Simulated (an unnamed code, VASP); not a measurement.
# Co in VASP and in the unnamed code

The input INCAR:

```
PREC     = Accurate       # precision mode
ENCUT    = 520            # plane-wave cutoff, eV
EDIFF    = 1E-6           # SCF threshold, eV
ISMEAR   = -1             # smearing method
SIGMA    = 0.1            # smearing width, eV
LREAL    = False          # projectors in reciprocal space
LASPH    = True           # aspherical terms in the spheres
NELM     = 60             # most SCF steps
ALGO     = Normal         # electronic algorithm
ISIF     = 2              # what is computed and relaxed
LWAVE    = False          # write WAVECAR
LCHARG   = False          # write CHGCAR
NBANDS   = 16             # bands
```

The input KPOINTS:

```
regular mesh
0
Gamma
  13 13 13
```

The input POSCAR:

```
Co
1.0
    0.0000000000      2.3969338415      2.3969338415
    2.3969338415      0.0000000000      2.3969338415
    2.3969338415      2.3969338415      0.0000000000
Co
2
Direct
    0.1250000000      0.1250000000      0.1250000000
    0.8750000000      0.8750000000      0.8750000000
```

Input for the unnamed code:

```yaml
crystal:
  lattice:
    - [0.0, 2.3969338415, 2.3969338415]
    - [2.3969338415, 0.0, 2.3969338415]
    - [2.3969338415, 2.3969338415, 0.0]
  atoms:
    - { symbol: Co, position: [0.125, 0.125, 0.125] }
    - { symbol: Co, position: [0.875, 0.875, 0.875] }
hamiltonian:
  xc: lda
  pseudopotentials:
    kind: paw
    paw:
      Co: "pseudopotentials/Co.paw"
basis:
  ecutwfc: 420
  fft_grid_basis: typed
kpoints:
  mp_grid: { grid: [13, 13, 13], shift: [0, 0, 0] }
magnetization:
  spin_polarized: false
scf:
  occupations: { method: fermi_dirac, width: 0.1 }
  lower_state_search: "off"
output:
  stress: true
```

Alike in both runs: task single point; functional LDA; k mesh 13 × 13 × 13; occupations fermi-dirac, width 0.1 eV; no spin polarisation.

|  | VASP | unnamed code |
| --- | --- | --- |
| version | VASP 6.6.1 | unnamed code |
| potentials or method | VASP PAW LDA potentials, release 64 (Co) | plane waves (420 eV) with PAW, scalar-relativistic |
| plane-wave cutoff (eV) | 520 | 420 |
| valence electrons in the cell | 18 | 34 |

The unnamed code gave:

* pressure (GPa): 0.0

Estimate VASP's values.

pressure (GPa): -1.8.

The two sets of potentials don't hold the same shells in valence. The unnamed code warned: «pseudo_functional_mismatch».

Caveats: the run has no spin polarisation. Spin polarisation is off, so any magnetic state and its effect on volume and gap are missing.

Time and hardware:

- unnamed code: 1.1 s of wall time on 2 threads of an Arm Neoverse V2, started by `dft run input.yaml --threads 2 --pin off --max-ram 5120MiB --backend cpu --events-out ev --progress --plain --runs-dir out`.

Each time is that of a single run on a shared host, so it is rough. A run may also have computed things that aren't shown. The unnamed code was a development build.
